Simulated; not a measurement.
**Calculated with an electronic-structure code: NiO, relaxation**

The command:

```bash
dft run input.yaml --threads 2 --pin off --max-ram 4096MiB --backend cpu --events-out ev --progress --plain --runs-dir out
```

Input:

```yaml
crystal:
  lattice:
    - [0.0, 2.06667949, 2.06667949]
    - [2.06667949, 0.0, 2.06667949]
    - [2.06667949, 2.06667949, 0.0]
  atoms:
    - { symbol: Ni, position: [0.0, 0.0, 0.0], spin: 2.0 }
    - { symbol: O, position: [0.5, 0.5, 0.5] }
kpoints:
  mp_grid: { grid: [10, 10, 10], shift: [0, 0, 0] }
magnetization:
  spin_polarized: true
scf:
  occupations: { method: fermi_dirac }
  lower_state_search: "off"
hamiltonian:
  pseudopotentials: { kind: paw }
  xc: pbesol
  hubbard:
    projectors: all-electron-ortho-atomic
    sites: [{ species: Ni, l: d, u_eff: 2.8 }]
basis:
  ecutwfc: 420
  fft_grid_basis: typed
relax:
  max_steps: 60
  cell: { p_target: 0.0 }
  f_tol: 0.03
output:
  forces: true
  stress: true
  eigenvalues: true
  bader: true
  populations: true
  elf: true
  write_potential: true
  volumetric_format: npy
  dos:
    e_range: [-12, 8]
    de: 0.05
    projected: { site_lists: { Ni: [Ni], O: [O] } }
checkpoint:
  read: saved_state
```

Origin of the cell: a known structure type with other elements, at an estimated volume, so it need not be a known compound.

The smearing width isn't typed, so it takes its default of 0.1 eV.

The saved state is a converged single point of the same cell, with its larger moments on Ni1 up.

Steps («new basis» is an SCF on plane waves selected anew at the same cell):

```tsv
step	ΔF (meV/atom)	max force component (eV/Å)	P (GPa)	volume (Å³)	SCF iterations	step was
1	0.0	0.000	7.47	17.65	11	accepted
2	-4.2	0.000	3.53	17.94	6	accepted
3	-5.1	0.000	0.16	18.21	6	accepted
4	-5.1	0.000	0.00	18.22	4	accepted
5	-6.7	0.000	0.25	18.22	7	new basis
6	-6.7	0.000	0.01	18.24	4	accepted
7	-6.8	0.000	0.01	18.24	8	new basis
```

Step 1, with forces in eV/Å:

```xyz
2
Lattice="0.000 2.067 2.067 2.067 0.000 2.067 2.067 2.067 0.000" Properties=species:S:1:pos:R:3:forces:R:3 pbc="T T T" step=1
Ni    0.000    0.000    0.000    0.000    0.000    0.000
O     2.067    2.067    2.067    0.000    0.000    0.000
```

Step 2, with forces in eV/Å:

```xyz
2
Lattice="0.000 2.078 2.078 2.078 0.000 2.078 2.078 2.078 0.000" Properties=species:S:1:pos:R:3:forces:R:3 pbc="T T T" step=2
Ni    0.000    0.000    0.000    0.000    0.000    0.000
O     2.078    2.078    2.078    0.000    0.000    0.000
```

Step 3, with forces in eV/Å:

```xyz
2
Lattice="0.000 2.088 2.088 2.088 0.000 2.088 2.088 2.088 0.000" Properties=species:S:1:pos:R:3:forces:R:3 pbc="T T T" step=3
Ni    0.000    0.000    0.000    0.000    0.000    0.000
O     2.088    2.088    2.088    0.000    0.000    0.000
```

Step 5, with forces in eV/Å:

```xyz
2
Lattice="0.000 2.089 2.089 2.089 0.000 2.089 2.089 2.089 0.000" Properties=species:S:1:pos:R:3:forces:R:3 pbc="T T T" step=5
Ni    0.000    0.000    0.000    0.000    0.000    0.000
O     2.089    2.089    2.089    0.000    0.000    0.000
```

Step 7, with forces in eV/Å:

```xyz
2
Lattice="0.000 2.089 2.089 2.089 0.000 2.089 2.089 2.089 0.000" Properties=species:S:1:pos:R:3:forces:R:3 pbc="T T T" step=7
Ni    0.000    0.000    0.000    0.000    0.000    0.000
O     2.089    2.089    2.089    0.000    0.000    0.000
```

| Item | Value |
| --- | --- |
| Free energy lowered by | 6.8 meV/atom |
| Volume change | 3.34 % |
| Final pressure | 0.01 GPa |
| Relaxation steps listed | 7 |
| Site moments at the end (small spheres, which read low) | Ni1 +1.6 μB |
| Total moment | 2.00 μB |

Caveats: the magnetic state was chosen at the start cell and may not be the lowest after relaxing; the relaxation held the start's symmetry, so the end may be a saddle point.

It ran for 16 s on 2 threads of Arm Neoverse V1 (shared host), peak memory 0.33 GiB, from a saved density.
